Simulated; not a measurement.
## P started on an Al site in zincblende AlP, 64 atoms, charge −2

All numbers come from an electronic-structure code (PAW, plane waves, no spin–orbit coupling) at the single k point (¼, ¼, ¼) without its symmetry partners. The atoms were relaxed with PBEsol in a fixed cell; other functionals are single points on those atoms unless said otherwise. The valence top and gap of the host come from its small cell on a dense mesh, with the band extrema sought between the mesh points, lined up by the mean potential, PBEsol gap 1.45 eV, HSE06 gap 2.28 eV. The charge correction uses an assumed dielectric constant of 9.8.

Cell: a = 10.940 Å, b = 10.940 Å, c = 10.940 Å, α = 90.00°, β = 90.00°, γ = 90.00°.

Nearest atoms after relaxation, from the placed atom (for vacancies from the middle of the vacant sites): P at 2.30 Å, P at 2.36 Å, P at 2.36 Å, P at 2.96 Å, Al at 3.14 Å, Al at 3.14 Å, Al at 3.32 Å.

Chemical potentials μ are those of reference phases of the elements at zero temperature by the same functional (the usual solids, diamond for C, grey Sn, and the molecules H2, N2, O2, F2, Cl2, Br2 and S8).

```tsv
functional	E(defect) − E(host) − Σ nμ + q·E_VBM (eV)	monopole (eV)	alignment (eV)	formation energy at E_F = VBM (eV)	moment (μB)	wall time, shared host
PBEsol	5.99	0.76	-0.20	6.55	0 (no spin)	68 s on 7 threads of Neoverse-V2 (relaxation)
HSE06	7.86	0.76	-0.16	8.46	0 (no spin)	3 min on 7 threads of Neoverse-V2
```

Question: How does the monopole term follow by hand for this cubic cell?

Answer: q²·α·e²/(4πε₀)/(2εL) with the Madelung constant α = 2.837 and e²/4πε₀ = 14.40 eV·Å: 4 × 2.837 × 14.40 / (2 × 9.8 × 10.940) = 0.76 eV.

HSE06 one-electron levels near the gap (the ten most localised at most), from the host's valence top, not corrected for the charge's images:

```
level (eV)  spin  filling  atoms sharing it  element of the atom with most weight
     -0.29  both     2.00              48.0                                spread
     -0.12  both     2.00              22.7                                spread
      1.13  both     2.00               9.0                                     P
      1.75  both     2.00              11.0                                     P
```

The charge may sit partly in a band of the host, at the cell's one k point and not at the band edge; then the formation energy is too high and the charge correction doesn't apply as it stands.

All elements are taken at their own reference at once; growth conditions shift these energies, within the limits that competing phases set.

One k point and a cell of this size can leave errors of several tenths of an eV in such numbers.
